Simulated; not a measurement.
**Sr2LaRuO6, settings compared**

The command:

```bash
dft run input.yaml --threads 1 --pin off --max-ram 2560MiB --backend cpu --events-out ev --progress --plain --runs-dir out
```

input.yaml:

```yaml
crystal:
  lattice:
    - [2.949321, 2.999637, 4.212116]
    - [2.952449, -2.979073, 4.212116]
    - [5.95029, 0.0, 0.0]
  atoms:
    - { symbol: La, position: [0.5, 0.5, 0.0] }
    - { symbol: O, position: [0.207, 0.749, 0.296] }
    - { symbol: O, position: [0.793, 0.251, 0.704] }
    - { symbol: O, position: [0.803, 0.247, 0.236] }
    - { symbol: O, position: [0.197, 0.753, 0.764] }
    - { symbol: Sr, position: [0.752, 0.74, 0.258] }
    - { symbol: Sr, position: [0.248, 0.26, 0.742] }
    - { symbol: Ru, position: [0.0, 0.0, 0.5] }
    - { symbol: O, position: [0.262, 0.188, 0.278] }
    - { symbol: O, position: [0.738, 0.812, 0.722] }
kpoints:
  mp_grid: { grid: [4, 4, 4], shift: [0.5, 0.5, 0.5] }
magnetization:
  spin_polarized: false
scf:
  occupations: { method: fermi_dirac }
hamiltonian:
  pseudopotentials: { kind: paw }
  xc: r2scan
basis:
  ecutwfc: 500
output:
  forces: true
  stress: true
  eigenvalues: true
```

Origin of the cell: a known structure type with other elements, at an estimated volume, so it need not be a known compound.

The smearing width isn't typed, so it takes its default of 0.1 eV.

Output of this run (shortened):

```
Pseudopotentials: kind: paw
Pseudopotential: La, paw, valence charge 11, recommended cutoff 500 eV (meta_gga), La.paw
Pseudopotential: O, paw, valence charge 6, recommended cutoff 500 eV (meta_gga), O.paw
Pseudopotential: Sr, paw, valence charge 10, recommended cutoff 500 eV (meta_gga), Sr.paw
Pseudopotential: Ru, paw, valence charge 16, recommended cutoff 500 eV (meta_gga), Ru.paw
Functional definition: r2SCAN
  exchange = r2scan_x(k0 = k0, k1 = k1, a1 = a1)
  correlation = r2scan_c
Crystal: 10 atoms, lattice volume = 149.846 Å³
Basis set: ecut = 500 eV, 3813 PW (Γ), exchange–correlation on 180×180×180 points (64 copies of the dense FFT grid, shifted against one another)
Bands: 52, of which v1, the nominal top of the filled ones, is band 42 counted from 1 (41 counted from 0)
[… 15 lines left out …]
Initial density: superposition of atomic densities (neutral atoms: chi_scale 0, normalization atom), corrected by the library's trained network
Functional: x = r2scan, c = r2scan; τ floored in thin density (d = 2e-4 eV/Å³)
SCF iter   1: F=—  HF=-22686.029911 eV  Δρ=1.23e-2  dr2=2.75e-1  dr2_τ=4.28e-1  defer=54
SCF iter   2: F=—  HF=-22686.276855 eV  Δρ=5.63e-3  dr2=4.17e-2  dr2_τ=1.25e-2  defer=96
SCF iter   3: F=—  HF=-22686.272545 eV  Δρ=2.85e-3  dr2=1.33e-2  dr2_τ=7.68e-4  defer=96
SCF iter   4: F=—  HF=-22686.269975 eV  Δρ=7.28e-4  dr2=7.63e-4  dr2_τ=7.56e-5  defer=96
SCF iter   5: F=—  HF=-22686.270053 eV  Δρ=4.77e-4  dr2=2.97e-4  dr2_τ=3.87e-5  defer=97
SCF iter   6: F=—  HF=-22686.270023 eV  Δρ=1.69e-4  dr2=4.61e-5  dr2_τ=5.06e-6  defer=97
SCF iter   7: F=—  HF=-22686.270195 eV  Δρ=6.36e-5  dr2=6.70e-6  dr2_τ=5.70e-7  defer=97
SCF iter   8: F=—  HF=-22686.270195 eV  Δρ=2.38e-5  dr2=1.16e-6  dr2_τ=8.02e-8  defer=97
SCF iter   9: F=—  HF=-22686.270196 eV  Δρ=1.61e-5  dr2=3.93e-7  dr2_τ=4.48e-8  defer=97
SCF iter  10: F=-22686.270195 eV  HF=-22686.270195 eV  Δρ=3.87e-6  dr2=5.18e-8  dr2_τ=2.51e-9
SCF 1 converged in 10 iterations: F = -22686.270195 eV  dr2 = 5.18e-8
SCF converged after 10 iterations
Free energy (F): -22686.270195 eV
Harris-Foulkes:  -22686.270195 eV  (|F-HF|=1.94e-8)
Internal energy: -22686.034955 eV  (E = F + TS)
E sigma→0 (E₀):  -22686.152575 eV
Entropy (-TS):   -0.235241 eV (-23.524 meV/atom)
Fermi energy:    10.129793 eV
--- Per-component energies (eV) ---
  E_band       = -455.197709
  E_kinetic    = 2249.951965
  E_local      = -6018.326161  (includes V_loc(G=0)·N_el)
  E_nonlocal   = 1122.654303
  E_hartree    = 2056.990430
  E_xc         = -1085.398034
  E_vxc        = -1419.166120  (∫ρ·V_xc dr)
  E_paw        = -15304.971541  (= ΣΔE_a)
  E_vpaw       = -591.377063  (= ΣTr[D̂ρ^β])
  E_aug_tail   = 0.006234  (compensation charges beyond the density's cutoff)
  E_vtau       = 87.076645  (kinetic-family band-sum trace: ∫τ·v_τ [+ j·A + Jᵃ·Aᵃ] dr)
  E_ewald      = -5706.215990
  E_core_change = -0.726162  (= ΣΔE_core)
  E_smearing   = -0.235241  (= −TS)
  Σ components = -22686.270195   (vs F -22686.270195, Δ=0.00e0)
--- Forces (eV/Å), atoms counted from 1 ---
  atom   1  La     0.000000     0.000000     0.000000
[… 4 lines left out …]
  atom   6  Sr    -0.040123     0.069080     0.219804
  atom   7  Sr     0.040123    -0.069080    -0.219804
  atom   8  Ru     0.000000     0.000000     0.000000
  atom   9  O      0.109879     0.537357     0.285066
  atom  10  O     -0.109879    -0.537357    -0.285066
  max |Σ_I F_I| component: 0.00e0 eV/Å
--- Stress (GPa, compression-positive) ---
        0.547215      -0.154242       0.124665
       -0.154242       0.440250       0.839283
        0.124665       0.839284       0.810665
  P = ⅓ Tr σ = 0.5994 GPa (5.994 kbar)
```

The same input was run again with these changes:

1. `scf.mixing.algorithm` default → broyden; `scf.mixing.beta` default → 0.3; `scf.lower_state_search` default → standard
2. `kpoints.mp_grid.grid` [4, 4, 4] → [6, 6, 6]
3. `scf.n_extra_bands` default → 32; `scf.algorithm` default → density_mixing; `scf.mixing.algorithm` default → msr1; `scf.mixing.beta` default → 0.3
4. `magnetization` { spin_polarized: false } → { spin_polarized: true } (starts: small); typed moments: La1 0.2, O2 0.2, O3 0.2, O4 0.2, O5 0.2, Sr6 0.2, Sr7 0.2, Ru8 0.2, O9 0.2, O10 0.2

| run | end | SCF iterations | P (GPa) | max force component (eV/Å) | moment (μB) | ΔE(σ→0) (meV/atom) |
| --- | --- | --- | --- | --- | --- | --- |
| base | converged | 10 | 0.60 | 0.537 | – | 0 |
| 1 | converged | 12 | 0.60 | 0.537 | – | 0.00 |
| 2 | converged | 10 | 0.61 | 0.537 | – | 0.27 |
| 3 | converged | 10 | 0.60 | 0.537 | – | 0.00 |
| 4 | converged | 19 | 1.57 | 0.603 | 3.00 | -95.23 |

Energies are compared only where functional, datasets, charge and starting cell are the same.

Caveats of the base run: no moments, though an odd count or open d shells may carry them; no spin-orbit coupling, though heavy elements are present; the k mesh is coarse if the cell is a metal.

Run 4: one start, so the magnetic state may not be the lowest.

The base run ran for 45 s on 1 thread of Arm Neoverse V1, with other jobs on the host, peak memory 0.94 GiB, from the program's own first density.
